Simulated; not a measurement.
**RaF2 (fluorite): how the settings move a single-point run**

Aim: see which settings change the result for RaF2 (fluorite), by how much, and at what cost.

Program: an electronic-structure code. Level of theory: reference: DFT PBE, scalar-relativistic, plane waves, PAW. These are calculated values, not measurements.

2 further runs of the same task are left out: 2 that didn't finish.

### 1 The starting structure

The structure is cubic, space group Fm-3m (No. 225). Conventional cell: a = 6.368 Å, b = 6.368 Å, c = 6.368 Å, α = 90.00°, β = 90.00°, γ = 90.00°. Around Ra (site symmetry m-3m) lie 8 F at 2.76 Å. Around F (site symmetry -43m) lie 4 Ra at 2.76 Å.

Structure file:

```cif
data_structure
_symmetry_space_group_name_H-M 'P 1'
_symmetry_Int_Tables_number 1
_cell_length_a 4.5029
_cell_length_b 4.5029
_cell_length_c 4.5029
_cell_angle_alpha 60.000
_cell_angle_beta 60.000
_cell_angle_gamma 60.000
_cell_volume 64.56
loop_
_atom_site_label
_atom_site_type_symbol
_atom_site_fract_x
_atom_site_fract_y
_atom_site_fract_z
_atom_site_occupancy
Ra1 Ra 0.00000 0.00000 0.00000 1
F1 F 0.25000 0.25000 0.25000 1
F2 F 0.75000 0.75000 0.75000 1
```

### 2 The reference run

input.yaml reads:

```yaml
crystal:
  lattice:
    - [0.0, 3.1840005424, 3.1840005424]
    - [3.1840005424, 0.0, 3.1840005424]
    - [3.1840005424, 3.1840005424, 0.0]
  atoms:
    - { symbol: Ra, position: [0.0, 0.0, 0.0] }
    - { symbol: F, position: [0.25, 0.25, 0.25] }
    - { symbol: F, position: [0.75, 0.75, 0.75] }
basis:
  ecutwfc: 600
  ecutrho_ratio: 5
kpoints:
  mp_grid: { grid: [6, 6, 6] }
hamiltonian:
  xc: pbe
scf:
  occupations: { method: gaussian, width: 0.05 }
output:
  forces: true
  stress: true
  eigenvalues: true
```

On the command line:

```bash
$ dft run input.yaml --threads 4 --pin off --max-ram 6144MiB --backend cpu --events-out ev --progress --plain --runs-dir out
```

The main lines of its log:

```text
[...]
Basis set: ecut = 600 eV, 2109 PW (Γ), exchange–correlation on 90×90×90 points (8 copies of the dense FFT grid, shifted against one another)
[...]
k-points: 16 of 216
[...]
SCF iter   1: F=—  HF=-16988.394558 eV  |F-HF|=—  |Δ(HF+E_count)|=         —  Δρ=2.17e-1  dr2=2.91e1  ethr=3.10e-3  ⟨swp⟩=10.2  Hψ=2307  notcnv=0
preconditioner: auto → none  [insulator: Δε(μ)=2.565 eV  Ē_g=12.956 eV  σ=0.050 eV  W_gap=1.00  n_scr=14 (ndim 8)  ℏωp=21.7 eV  f_vac=0.027  D(μ)=0.00/eV (n_scr^D=0)  ε∞_Penn≈3.8]
SCF iter   2: F=—  HF=-16984.902293 eV  |F-HF|=—  |Δ(HF+E_count)|=    3.49e0  Δρ=1.81e-1  dr2=1.34e1  ethr=3.10e-3  ⟨swp⟩=6.0  Hψ=1116  notcnv=0  defer=1
[...]
SCF iter   8: F=—  HF=-16980.714753 eV  |F-HF|=—  |Δ(HF+E_count)|=   9.32e-7  Δρ=2.84e-5  dr2=5.36e-7  ethr=1.66e-8  ⟨swp⟩=2.0  Hψ=432  notcnv=0
SCF iter   9: F=-16980.714753 eV  HF=-16980.714753 eV  |F-HF|=1.34e-8  |Δ(HF+E_count)|=   1.32e-7  Δρ=4.85e-6  dr2=1.57e-8  ethr=2.94e-10  ⟨swp⟩=8.6  Hψ=1969  notcnv=0
[...]
SCF converged after 9 iterations
Free energy (F): -16980.714753 eV
[...]
E sigma→0 (E₀):  -16980.714753 eV
Fermi energy:    7.805143 eV
[...]
  P = ⅓ Tr σ = 1.8711 GPa (18.711 kbar)
[...]
```

Wall time 0.88 s (4 threads of Arm Neoverse V2, shared host); peak memory 0.47 GiB.

### 3 Variant: mp_grid.grid [9, 9, 9], pseudopotentials.kind nc, pseudopotentials.accuracy standard

Changes to input.yaml since step 2:

```diff
@@ -13,5 +13,6 @@
 kpoints:
-  mp_grid: { grid: [6, 6, 6] }
+  mp_grid: { grid: [9, 9, 9] }
 hamiltonian:
   xc: pbe
+  pseudopotentials: { kind: nc, accuracy: standard }
 scf:
@@ -21,2 +22 @@
   stress: true
-  eigenvalues: true
```

On the command line:

```bash
$ dft run input.yaml --threads 4 --pin off --max-ram 6144MiB --backend cpu --events-out ev --progress --plain --runs-dir out
```

Log, cut to the lines that bear on the results:

```text
Warning: basis.ecutwfc = 600 eV is below the records' recommended 1142.878222 eV, and the density's cutoff is lower with it unless basis.ecutrho_ratio is high enough to keep the records' density cutoff: compare with a run at a higher cutoff
Warning: basis.ecutrho_ratio = 5 (ecutrho = 3000 eV) is below the records' recommended 4571.512889 eV
Warning: RAYON_NUM_THREADS=4 ignored (pool sized by the plan → 4); use --threads N
[...]
Pseudopotentials: kind: nc
Pseudopotential: Ra, nc, valence charge 20, recommended cutoff 690 eV (normal), Ra.nc.paw
Pseudopotential: F, nc, valence charge 7, recommended cutoff 1142.878222 eV (normal), F.nc.paw (PseudoDojo's, or run here from an input of PseudoDojo's; its table is named by hamiltonian.pseudopotentials.accuracy)
Functional definition: PBE
[...]
Crystal: 3 atoms, lattice volume = 64.558 Å³
Basis set: ecut = 600 eV, 2109 PW (Γ), exchange–correlation on 90×90×90 points (8 copies of the dense FFT grid, shifted against one another)
Bands: 21, of which v1, the nominal top of the filled ones, is band 17 counted from 1 (16 counted from 0)
Symmetry: 48 space group operations
Space group: Fm-3m (ITA 225), of the structure as read, at distance tolerance 4.0e-5 Å
k-points: 35 of 729
[...]
SCF iter   1: F=—  HF=-5207.827576 eV  |F-HF|=—  |Δ(HF+E_count)|=         —  Δρ=2.58e-1  dr2=3.79e1  ethr=3.10e-3  ⟨swp⟩=17.4  Hψ=7059  notcnv=0
[...]
SCF iter   9: F=-5197.798573 eV  HF=-5197.798573 eV  |F-HF|=3.14e-8  |Δ(HF+E_count)|=   5.36e-8  Δρ=7.32e-6  dr2=3.70e-8  ethr=2.94e-10  ⟨swp⟩=6.2  Hψ=3317  notcnv=0
[...]
SCF converged after 9 iterations
Free energy (F): -5197.798573 eV
[...]
E sigma→0 (E₀):  -5197.798573 eV
Fermi energy:    8.133042 eV
[...]
--- Forces (eV/Å), atoms counted from 1 ---
  atom   1  Ra    -0.00000000     0.00000000    -0.00000000
  atom   2  F     -0.00000000     0.00000000    -0.00000000
  atom   3  F     -0.00000000    -0.00000000    -0.00000000
[...]
--- Stress (GPa, compression-positive) ---
        2.243975      -0.000000      -0.000000
        0.000000       2.243975      -0.000000
        0.000000      -0.000000       2.243975
  P = ⅓ Tr σ = 2.2440 GPa (22.440 kbar)
```

Run time: 1.3 s. Hardware: 4 threads of Arm Neoverse V2, shared host; peak memory 0.39 GiB.

A change of potentials puts the total energy on another scale; the pressure goes from 1.9 to 2.2 GPa and the gap on the mesh goes from 6.09 to 6.06 eV. The k-point mesh changed too. The cutoff is far under what these potentials recommend, so these values carry a basis error that can be large.

### 4 Changing settings: ecutwfc 500 eV, mp_grid.grid [4, 4, 4]

Changes to input.yaml since step 2:

```diff
@@ -10,6 +10,6 @@
 basis:
-  ecutwfc: 600
+  ecutwfc: "500 eV"
   ecutrho_ratio: 5
 kpoints:
-  mp_grid: { grid: [6, 6, 6] }
+  mp_grid: { grid: [4, 4, 4] }
 hamiltonian:
@@ -21,2 +21,5 @@
   stress: true
-  eigenvalues: true
+  write_density: true
+  write_potential: true
+  elf: true
+  volumetric_format: npy
```

On the command line:

```bash
$ dft run input.yaml --threads 4 --pin off --max-ram 6144MiB --backend cpu --events-out ev --progress --plain --runs-dir out
```

Log, cut to the lines that bear on the results:

```text
Warning: basis.ecutwfc = 500 eV is below the records' recommended 540 eV, and the density's cutoff is lower with it unless basis.ecutrho_ratio is high enough to keep the records' density cutoff: compare with a run at a higher cutoff
Warning: basis.ecutrho_ratio = 5 (ecutrho = 2500 eV) is below the records' recommended 2700 eV
Warning: RAYON_NUM_THREADS=4 ignored (pool sized by the plan → 4); use --threads N
[...]
Pseudopotentials: kind: paw
Pseudopotential: Ra, paw, valence charge 20, recommended cutoff 540 eV (normal), Ra.paw
Pseudopotential: F, paw, valence charge 7, recommended cutoff 420 eV (normal), F.paw
[... 1 set-up line as earlier in the session ...]
[...]
Crystal: 3 atoms, lattice volume = 64.558 Å³
Basis set: ecut = 500 eV, 1639 PW (Γ), exchange–correlation on 80×80×80 points (8 copies of the dense FFT grid, shifted against one another)
Bands: 21, of which v1, the nominal top of the filled ones, is band 17 counted from 1 (16 counted from 0)
[... 2 set-up lines as earlier in the session ...]
k-points: 8 of 64
[...]
SCF iter   1: F=—  HF=-16988.385787 eV  |F-HF|=—  |Δ(HF+E_count)|=         —  Δρ=2.17e-1  dr2=2.91e1  ethr=3.10e-3  ⟨swp⟩=10.1  Hψ=1121  notcnv=0
[...]
SCF iter   9: F=-16980.712824 eV  HF=-16980.712824 eV  |F-HF|=1.35e-8  |Δ(HF+E_count)|=   1.49e-7  Δρ=4.85e-6  dr2=1.57e-8  ethr=2.94e-10  ⟨swp⟩=12.1  Hψ=1455  notcnv=0
[...]
SCF converged after 9 iterations
Free energy (F): -16980.712824 eV
[...]
E sigma→0 (E₀):  -16980.712824 eV
Fermi energy:    7.819097 eV
[...]
--- Forces (eV/Å), atoms counted from 1 ---
  atom   1  Ra    -0.00000000     0.00000000     0.00000000
  atom   2  F     -0.00000000    -0.00000000    -0.00000000
  atom   3  F     -0.00000000    -0.00000000     0.00000000
[...]
--- Stress (GPa, compression-positive) ---
        1.875207      -0.000000       0.000000
        0.000000       1.875207      -0.000000
        0.000000       0.000000       1.875207
  P = ⅓ Tr σ = 1.8752 GPa (18.752 kbar)
--- Band table (eV; the first three rows and the last of 8) ---
  k-point 0: bands = ["-53.8225", "-53.8225", "-53.8181", "-53.8181", "-53.8181", "-20.0004", "-14.2764", "-14.2223", "-1.5559", "-1.5559", "-1.5559", "3.3369", "3.3369", "3.3369", "4.6165", "4.6165", "4.6165", "10.8514", "14.5925", "14.5925", "16.7048"]
[...]
```

It took 0.63 s on 4 threads of Arm Neoverse V2, shared host; peak memory 0.39 GiB.

Changing the cutoff and k-point mesh moves the energy by +0.6 meV/atom, and the gap on the mesh goes from 6.09 to 6.07 eV. More than one kind of setting changed, and this run alone doesn't tell their shares apart. A gap read on a mesh depends on which points the mesh holds, and a coarse mesh shifts the density too. The log warns that the cutoff is under what these potentials recommend, so the shift holds truncation error.

### 5 Side by side

```
                                                                                    run     ending   energy change  pressure (GPa)  gap (eV)  force (eV/Å)  cycles    time
                                                                              reference  converged               0             1.9      6.09          0.00       9  0.88 s
1: mp_grid.grid [9, 9, 9], pseudopotentials.kind nc, pseudopotentials.accuracy standard  converged  not comparable             2.2      6.06          0.00       9   1.3 s
                                              2: ecutwfc 500 eV, mp_grid.grid [4, 4, 4]  converged   +0.6 meV/atom             1.9      6.07          0.00       9  0.63 s
```

Times don't compare one to one where runs were asked for different outputs or read a saved state (see the inputs); cycles may leave out searches for a lower state.

Residual by cycle in the longest SCF loop of each run; runs are numbered as in the table. The quantity is the density residual dr2, in eV.

```
cycle  reference    run 1   run 2
    1       29.1     37.9    29.1
    2       13.4     13.2    13.4
    3      0.459    0.632    0.46
    4      0.094    0.163  0.0975
    5     8.5e-4  0.00327  8.7e-4
    6     4.2e-5   4.7e-4  5.2e-5
    7     5.7e-6   2.8e-6  6.3e-6
    8     5.4e-7   2.5e-7  6.0e-7
    9     1.6e-8   3.7e-8  1.6e-8
```

**Reading.** «ecutwfc 500 eV, mp_grid.grid [4, 4, 4]» moves the energy by +0.6 meV/atom. Runs 1 and 2 ran under the cutoff that the potentials recommend, as the log warns, so basis error is mixed into their values, and swamps them where the cutoff is far short. The gap of the reference lacks spin-orbit coupling, though the cell holds Ra.

The gaps are Kohn-Sham values of a semilocal functional, not quasiparticle or optical gaps. Such gaps usually fall short of the measured ones.
